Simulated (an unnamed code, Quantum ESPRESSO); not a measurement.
# Ballistic transmission: 1 layers of Mo in Pd(100), on the host's sites, part 3 of 4

How well does the junction conduct in the ballistic limit? It is: 1 layers of Mo in Pd(100), on the host's sites.

Quantum ESPRESSO 7.5; plane-wave DFT, PBEsol, GBRV ultrasoft pseudopotentials; cross-check by the unnamed code with PAW datasets.

So far. Step 2 (Self-consistent run): The run needed 28 iterations to bring the estimated error under 1e-07 Ry; the largest force on any atom, held or free, is 0.83 eV/Å.

## Step 4: The open system

Level of this step: transmission by pwcond, lead and junction from one cell; plane-wave DFT, PBEsol, GBRV ultrasoft pseudopotentials (Quantum ESPRESSO).

The input, cond.w.in:

```
&inputcond
  outdir = './out'
  prefixt = 'scf'
  tran_file = 'cond.w.dat'
  bdl = 2.8284271247
  bds = 12.7504199091
  ikind = 1
  ewind = 1.0
  epsproj = 1e-05
  nz1 = 7
  energy0 = 0.4
  denergy = -0.4
/
21
  0.00000000 0.00000000 0.01000000
  0.00000000 0.10000000 0.04000000
  0.00000000 0.20000000 0.04000000
  0.00000000 0.30000000 0.04000000
  0.00000000 0.40000000 0.04000000
  0.00000000 0.50000000 0.02000000
  0.10000000 0.10000000 0.04000000
  0.10000000 0.20000000 0.08000000
  0.10000000 0.30000000 0.08000000
  0.10000000 0.40000000 0.08000000
  0.10000000 0.50000000 0.04000000
  0.20000000 0.20000000 0.04000000
  0.20000000 0.30000000 0.08000000
  0.20000000 0.40000000 0.08000000
  0.20000000 0.50000000 0.04000000
  0.30000000 0.30000000 0.04000000
  0.30000000 0.40000000 0.08000000
  0.30000000 0.50000000 0.04000000
  0.40000000 0.40000000 0.04000000
  0.40000000 0.50000000 0.04000000
  0.50000000 0.50000000 0.01000000
3
```

On the command line:

```console
OMP_NUM_THREADS=1 mpirun -n 4 pwcond.x -in cond.w.in > cond.w.out
```

What it wrote:

```text
[banner, memory and clock lines left out]
Program PWCOND v.7.5 starts
[citation notice left out]

[...]
./out/scf.save/

[...]
negative rho (up, down):  1.290E+00 0.000E+00
     Reading collected, re-writing distributed wavefunctions

===== INPUT FILE containing all the regions =====

     GEOMETRY:

     lattice parameter (alat)  =       5.2648  a.u.
     the volume                =    1860.6503 (a.u.)^3
     the cross section         =      27.7179 (a.u.)^2
     l of the unit cell        =      12.7504 (alat)
     number of atoms/cell      =           18
     number of atomic types    =            2

     crystal axes: (cart. coord. in units of alat)
               a(1) = (  1.0000  0.0000  0.0000 )
               a(2) = (  0.0000  1.0000  0.0000 )
               a(3) = (  0.0000  0.0000 12.7504 )

   Cartesian axes

     site n.     atom                  positions (alat units)
          1        Pd     tau(  1)=(  0.0000  0.0000 12.7504  )
          2        Pd     tau(  2)=(  0.5000  0.5000  0.7071  )
          3        Pd     tau(  3)=(  0.0000  0.0000  1.4142  )
          4        Pd     tau(  4)=(  0.5000  0.5000  2.1213  )
          5        Pd     tau(  5)=(  0.0000  0.0000  2.8284  )
          6        Pd     tau(  6)=(  0.5000  0.5000  3.5355  )
          7        Pd     tau(  7)=(  0.0000  0.0000  4.2426  )
          8        Pd     tau(  8)=(  0.5000  0.5000  4.9497  )
          9        Mo     tau(  9)=(  0.0000  0.0000  5.6681  )
         10        Pd     tau( 10)=(  0.5000  0.5000  6.3865  )
         11        Pd     tau( 11)=(  0.0000  0.0000  7.0936  )
         12        Pd     tau( 12)=(  0.5000  0.5000  7.8007  )
         13        Pd     tau( 13)=(  0.0000  0.0000  8.5078  )
         14        Pd     tau( 14)=(  0.5000  0.5000  9.2149  )
         15        Pd     tau( 15)=(  0.0000  0.0000  9.9220  )
         16        Pd     tau( 16)=(  0.5000  0.5000 10.6291  )
         17        Pd     tau( 17)=(  0.0000  0.0000 11.3362  )
         18        Pd     tau( 18)=(  0.5000  0.5000 12.0433  )

     nr1s                      =           24
     nr2s                      =           24
     nr3s                      =          288
     nr1sx                     =           24
     nr2sx                     =           24
     nr3sx                     =          288
     nr1                       =           24
     nr2                       =           24
     nr3                       =          320
     nr1x                      =           24
     nr2x                      =           24
     nr3x                      =          320

 _______________________________
  Radii of nonlocal spheres:

     type       ibeta     ang. mom.          radius (alat units)
       Pd         1         0                    0.4428
       Pd         2         0                    0.4428
       Pd         3         1                    0.4428
       Pd         4         1                    0.4428
       Pd         5         2                    0.4428
       Pd         6         2                    0.4428
       Mo         1         0                    0.4247
       Mo         2         0                    0.4247
       Mo         3         1                    0.4247
       Mo         4         1                    0.4247
       Mo         5         2                    0.4247
       Mo         6         2                    0.4247
----- General information -----

--- T calc. with identical leads (ikind=1) ---

     nrx                       =           24
     nry                       =           24
     nz1                       =            7

     energy0               =         4.0E-01
     denergy               =        -4.0E-01
     nenergy               =          3
     ecut2d                =         4.0E+01
     ewind                 =         1.0E+00
     epsproj               =         1.0E-05

     number of k_|| points=   21
                       cryst. coord.
        k(    1) = (   0.0000000   0.0000000), wk =   0.0100000
        k(    2) = (   0.0000000   0.1000000), wk =   0.0400000
[...]
k(   21) = (   0.5000000   0.5000000), wk =   0.0100000
----- Information about left/right lead -----

     nocros                   =           18
     noins                    =           54
     norb                     =           90
     norbf                    =          270
     nrz                      =           64

      iorb      type   ibeta   ang. mom.   m       position (alat)
        1        1       1        0        1   taunew(   1)=(  0.0000  0.0000  0.0000)
        2        1       2        0        1   taunew(   2)=(  0.0000  0.0000  0.0000)
[...]
90        1       6        2        5   taunew(  90)=(  0.0000  0.0000  2.8284)
----- Information about scattering region -----

     noins                    =          234
     norb                     =          270
     norbf                    =          270
     nrz                      =          224

      iorb      type   ibeta   ang. mom.   m       position (alat)
        1        1       1        0        1   taunew(   1)=(  0.0000  0.0000  0.0000)
        2        1       2        0        1   taunew(   2)=(  0.0000  0.0000  0.0000)
[...]
270        1       6        2        5   taunew( 270)=(  0.0000  0.0000  9.9220)
 ngper, shell number =           89          15
 ngper, n2d =           89          49
---  E-Ef =    0.4000000  k =    0.0000000   0.0000000
---  ie =          1  ik =          1
 Nchannels of the left tip =            1
 Right moving states:
   k1(2pi/a)   k2(2pi/a)   E-Ef (eV)
   0.4483278  -0.0000115   0.4000000
 Left moving states:
   k1(2pi/a)   k2(2pi/a)   E-Ef (eV)
  -0.4483279  -0.0000115   0.4000000

 to transmit
 Band j to band i transmissions and reflections:
    j         i     |T_ij|^2    |R_ij|^2

    1 -->     1     0.77154     0.22846
   Total T_j, R_j =    0.77154  0.22846

E-Ef(ev), T(x2 spins) =    0.4000000   1.5430773
---  E-Ef =    0.0000000  k =    0.0000000   0.0000000
---  ie =          2  ik =          1
 Nchannels of the left tip =            3
 Right moving states:
   k1(2pi/a)   k2(2pi/a)   E-Ef (eV)
  -0.3479913  -0.0000076   0.0000000
  -0.3479913  -0.0000076   0.0000000
   0.3877399  -0.0000118   0.0000000
 Left moving states:
   k1(2pi/a)   k2(2pi/a)   E-Ef (eV)
   0.3479913  -0.0000076   0.0000000
   0.3479913  -0.0000076   0.0000000
  -0.3877399  -0.0000118   0.0000000

 to transmit
 Band j to band i transmissions and reflections:
    j         i     |T_ij|^2    |R_ij|^2

    1 -->     1     0.05196     0.03481
    1 -->     2     0.00000     0.91323
    1 -->     3     0.00000     0.00000
   Total T_j, R_j =    0.05196  0.94804

    2 -->     1     0.00000     0.91323
    2 -->     2     0.05196     0.03481
    2 -->     3     0.00000     0.00000
   Total T_j, R_j =    0.05196  0.94804

    3 -->     1     0.00000     0.00000
    3 -->     2     0.00000     0.00000
    3 -->     3     0.54715     0.45285
   Total T_j, R_j =    0.54715  0.45285

E-Ef(ev), T(x2 spins) =    0.0000000   1.3021312
---  E-Ef =   -0.4000000  k =    0.0000000   0.0000000
---  ie =          3  ik =          1
 Nchannels of the left tip =            3
 Right moving states:
   k1(2pi/a)   k2(2pi/a)   E-Ef (eV)
   0.3235387  -0.0000122  -0.4000000
   0.4487960  -0.0000077  -0.4000000
   0.4487960  -0.0000077  -0.4000000
 Left moving states:
   k1(2pi/a)   k2(2pi/a)   E-Ef (eV)
  -0.3235388  -0.0000122  -0.4000000
  -0.4487960  -0.0000077  -0.4000000
  -0.4487960  -0.0000077  -0.4000000

 to transmit
 Band j to band i transmissions and reflections:
    j         i     |T_ij|^2    |R_ij|^2

    1 -->     1     0.04036     0.95964
    1 -->     2     0.00000     0.00000
    1 -->     3     0.00000     0.00000
   Total T_j, R_j =    0.04036  0.95964

    2 -->     1     0.00000     0.00000
    2 -->     2     0.07165     0.00376
    2 -->     3     0.00000     0.92459
   Total T_j, R_j =    0.07165  0.92835

    3 -->     1     0.00000     0.00000
    3 -->     2     0.00000     0.92459
    3 -->     3     0.07165     0.00376
   Total T_j, R_j =    0.07165  0.92835

E-Ef(ev), T(x2 spins) =   -0.4000000   0.3673364
 ngper, shell number =           91          47
 ngper, n2d =           91          50
[... further energies and points left out ...]
---  E-Ef =    0.4000000  k =    0.5000000   0.5000000
---  ie =          1  ik =         21
 Nchannels of the left tip =            0
 Right moving states:
   k1(2pi/a)   k2(2pi/a)   E-Ef (eV)
 Left moving states:
   k1(2pi/a)   k2(2pi/a)   E-Ef (eV)

 to transmit
          E-Ef(ev), T =    0.4000000   0.0000000
---  E-Ef =    0.0000000  k =    0.5000000   0.5000000
---  ie =          2  ik =         21
 Nchannels of the left tip =            4
 Right moving states:
   k1(2pi/a)   k2(2pi/a)   E-Ef (eV)
  -0.1787253  -0.0000099   0.0000000
  -0.1787253  -0.0000099   0.0000000
  -0.2218098  -0.0000115   0.0000000
  -0.2894238  -0.0000016   0.0000000
 Left moving states:
   k1(2pi/a)   k2(2pi/a)   E-Ef (eV)
   0.1787253  -0.0000099   0.0000000
   0.1787253  -0.0000099   0.0000000
   0.2218097  -0.0000115   0.0000000
   0.2894239  -0.0000016   0.0000000

 to transmit
 Band j to band i transmissions and reflections:
    j         i     |T_ij|^2    |R_ij|^2

    1 -->     1     0.47147     0.00875
    1 -->     2     0.00000     0.51979
    1 -->     3     0.00000     0.00000
    1 -->     4     0.00000     0.00000
   Total T_j, R_j =    0.47147  0.52853

    2 -->     1     0.00000     0.51976
    2 -->     2     0.47149     0.00874
    2 -->     3     0.00000     0.00000
    2 -->     4     0.00000     0.00000
   Total T_j, R_j =    0.47149  0.52851

    3 -->     1     0.00000     0.00000
    3 -->     2     0.00000     0.00000
    3 -->     3     0.03687     0.96313
    3 -->     4     0.00000     0.00000
   Total T_j, R_j =    0.03687  0.96313

    4 -->     1     0.00000     0.00000
    4 -->     2     0.00000     0.00000
    4 -->     3     0.00000     0.00000
    4 -->     4     0.99740     0.00260
   Total T_j, R_j =    0.99740  0.00260

E-Ef(ev), T(x2 spins) =    0.0000000   3.9544536
---  E-Ef =   -0.4000000  k =    0.5000000   0.5000000
---  ie =          3  ik =         21
 Nchannels of the left tip =            4
 Right moving states:
   k1(2pi/a)   k2(2pi/a)   E-Ef (eV)
  -0.2885339  -0.0000100  -0.4000000
  -0.2885339  -0.0000100  -0.4000000
   0.4595005  -0.0000016  -0.4000000
  -0.4780998  -0.0000116  -0.4000000
 Left moving states:
   k1(2pi/a)   k2(2pi/a)   E-Ef (eV)
   0.2885339  -0.0000100  -0.4000000
   0.2885339  -0.0000100  -0.4000000
  -0.4595005  -0.0000016  -0.4000000
   0.4780998  -0.0000116  -0.4000000

 to transmit
 Band j to band i transmissions and reflections:
    j         i     |T_ij|^2    |R_ij|^2

    1 -->     1     0.62623     0.00076
    1 -->     2     0.00000     0.37301
    1 -->     3     0.00000     0.00000
    1 -->     4     0.00000     0.00000
   Total T_j, R_j =    0.62623  0.37377

    2 -->     1     0.00000     0.37300
    2 -->     2     0.62623     0.00076
    2 -->     3     0.00000     0.00000
    2 -->     4     0.00000     0.00000
   Total T_j, R_j =    0.62623  0.37377

    3 -->     1     0.00000     0.00000
    3 -->     2     0.00000     0.00000
    3 -->     3     0.70308     0.29692
    3 -->     4     0.00000     0.00000
   Total T_j, R_j =    0.70308  0.29692

    4 -->     1     0.00000     0.00000
    4 -->     2     0.00000     0.00000
    4 -->     3     0.00000     0.00000
    4 -->     4     0.08649     0.91351
   Total T_j, R_j =    0.08649  0.91351

E-Ef(ev), T(x2 spins) =   -0.4000000   4.0840878
   T_tot     0.40000      0.92726E+00
   T_tot     0.00000      0.12141E+01
   T_tot    -0.40000      0.12082E+01

[...]
```

The run finished, but its numbers are not taken as the system's. The fault: channel counts that the second code doesn't bear out, a failure of the reduced basis or of the integration along z.

[end of part 3 of 4]

[Logs are printed without paths, hosts, clocks, repeated set-up lines and the standing remarks that a program may print on its own settings, such as how far it seeks lower states.]

[Hosts, paths, dates, database ids (printed as entryN), source tags and the programs' standing remarks are cut or masked in the printed files.]

[Maps of the electrostatic potential energy from the unnamed code leave out the sawtooth potential of an applied field or a dipole correction, so their vacuum need not be flat; planar profiles and work functions include it.]
